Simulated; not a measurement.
# CoB2Mo2: the cost of one run

Computed with an electronic-structure code (DFT PBEsol, scalar-relativistic, plane waves, PAW, unless a step's input says otherwise).

## (1) Starting point

It takes space group Immm (No. 71, orthorhombic). The conventional cell has a = 3.155 Å, b = 4.543 Å, c = 7.080 Å, α = 90.00°, β = 90.00°, γ = 90.00°. Co (site symmetry mmm) is surrounded by 4 B at 2.07 Å. B (site symmetry m2m) has 1 B at 1.87 Å and 2 Co at 2.07 Å and 6 Mo at 2.32 to 2.51 Å as nearest neighbours. Around Mo (site symmetry mm2) lie 6 B at 2.32 to 2.51 Å and 4 Co at 2.64 to 2.68 Å.

As a file:

```
Co B Mo
1.0
    -1.57746    2.27146    3.53997
     1.57746   -2.27146    3.53997
     1.57746    2.27146   -3.53997
Co B Mo
1 2 2
Direct
  0.00000 0.00000 0.00000
  0.70541 0.50000 0.20541
  0.29459 0.50000 0.79459
  0.70064 0.20064 0.50000
  0.29936 0.79936 0.50000
```

(A quick probe on a coarse mesh, which set the mesh and smearing, is not shown.)

## (3) Rough relaxation on the coarse mesh

Contents of input.yaml:

```yaml
crystal:
  lattice:
    - [-1.57745836, 2.27145514, 3.53996989]
    - [1.57745836, -2.27145514, 3.53996989]
    - [1.57745836, 2.27145514, -3.53996989]
  atoms:
    - { symbol: Co, position: [0.0, 0.0, 0.0] }
    - { symbol: B, position: [0.70540571, 0.5, 0.20540571] }
    - { symbol: B, position: [0.29459429, 0.5, 0.79459429] }
    - { symbol: Mo, position: [0.70064329, 0.20064329, 0.5] }
    - { symbol: Mo, position: [0.29935671, 0.79935671, 0.5] }
basis:
  ecutwfc: 420
kpoints:
  mp_grid: { grid: [6, 6, 6] }
hamiltonian:
  xc: pbesol
scf:
  occupations: { method: gaussian, width: 0.1 }
  lower_state_search: "off"
output:
  forces: true
  stress: true
  eigenvalues: true
relax:
  adjacent_minimum: "off"
  f_tol: 0.04
  max_steps: 70
  cell: { stress_tol: 0.4 }
```

Launch:

```sh
$ dft run input.yaml --threads 1 --pin off --max-ram 2560MiB --backend cpu --events-out ev --progress --plain --runs-dir out
```

**Question.** How long does this run take on 1 thread of Arm Neoverse V2, shared host, and how much memory does it need?

About 16 s, with a peak of 0.38 GiB.
